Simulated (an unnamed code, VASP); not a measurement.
ZrB3 in VASP and in the unnamed code

The input INCAR:

```
SYSTEM = ZrB3
ALGO = Fast
EDIFF = 1E-6
EDIFFG = -0.04
ENCUT = 600
GGA = PE
IBRION = 2
ISIF = 3
ISMEAR = 0
LASPH = .TRUE.
LCHARG = .FALSE.
LREAL = .FALSE.
LWAVE = .FALSE.
NELM = 100
NSW = 90
PREC = Accurate
SIGMA = 0.1
```

KPOINTS

```
k-points
0
G
  8 8 8
  0 0 0
```

The input POSCAR:

```
ZrB3
1.0
   -1.5885788694      1.5885788694      3.5485138382
    1.5885788694     -1.5885788694      3.5485138382
    1.5885788694      1.5885788694     -3.5485138382
Zr B
1 3
Direct
    0.0000000000      0.0000000000      0.0000000000
    0.5000000000      0.5000000000      0.0000000000
    0.2500000000      0.7500000000      0.5000000000
    0.7500000000      0.2500000000      0.5000000000
```

Input for the unnamed code:

```yaml
crystal:
  lattice:
    - [-1.5885788694, 1.5885788694, 3.5485138382]
    - [1.5885788694, -1.5885788694, 3.5485138382]
    - [1.5885788694, 1.5885788694, -3.5485138382]
  atoms:
    - { symbol: Zr, position: [0.0, 0.0, 0.0] }
    - { symbol: B, position: [0.5, 0.5, 0.0] }
    - { symbol: B, position: [0.25, 0.75, 0.5] }
    - { symbol: B, position: [0.75, 0.25, 0.5] }
basis:
  ecutwfc: 420
kpoints:
  mp_grid: { grid: [8, 8, 8] }
hamiltonian:
  xc: pbe
scf:
  occupations: { method: gaussian, width: 0.1 }
  lower_state_search: "off"
output:
  forces: true
  stress: true
  eigenvalues: true
relax:
  adjacent_minimum: "off"
  f_tol: 0.04
  max_steps: 70
  cell: { stress_tol: 0.4 }
```

Alike in both runs: task relaxation of cell and atoms; functional PBE; k mesh 8 × 8 × 8; occupations gaussian, width 0.1 eV; no spin polarisation.

|  | VASP | unnamed code |
| --- | --- | --- |
| version | VASP 6.6.1 | unnamed code |
| potentials or method | VASP PAW PBE potentials, release 64 (Zr_sv, B) | scalar-relativistic, plane waves, PAW |
| plane-wave cutoff (eV) | 600 | 420 |
| valence electrons in the cell | 21 | 21 |

```csv
,VASP,unnamed code,unnamed code less VASP
"gap on the k mesh at the Fermi level, each at its own relaxed structure (eV)",none,none,-
relaxed volume (Å³/atom),10.39,10.40,+0.013
relaxed cell length with the largest relative difference (Å),4.515,4.517,+0.0020
energy change over the relaxation (meV/atom),-162,-161,+0.7
```

A gap of «none» marks a metal or a gap that the smearing closes.

Caveats: the volume moved by over 15 %.

Cost of the runs:

|  | VASP | unnamed code |
| --- | --- | --- |
| wall time | not given | 38 s |
| run on | 1 core | 1 thread |
| processor | AMD EPYC 9R45 (Zen 5) | not recorded |
| launch command | `mpirun -np 1 vasp_std > vasp.out` | `dft run input.yaml --threads 1 --pin off --max-ram 2560MiB --backend cpu --events-out ev --progress --plain --runs-dir out` |

Each run was timed once on a shared host, so it is rough. The unnamed code's time covers its whole relaxation, of 7 steps. The unnamed code was a development build. These times show the scale of the cost.
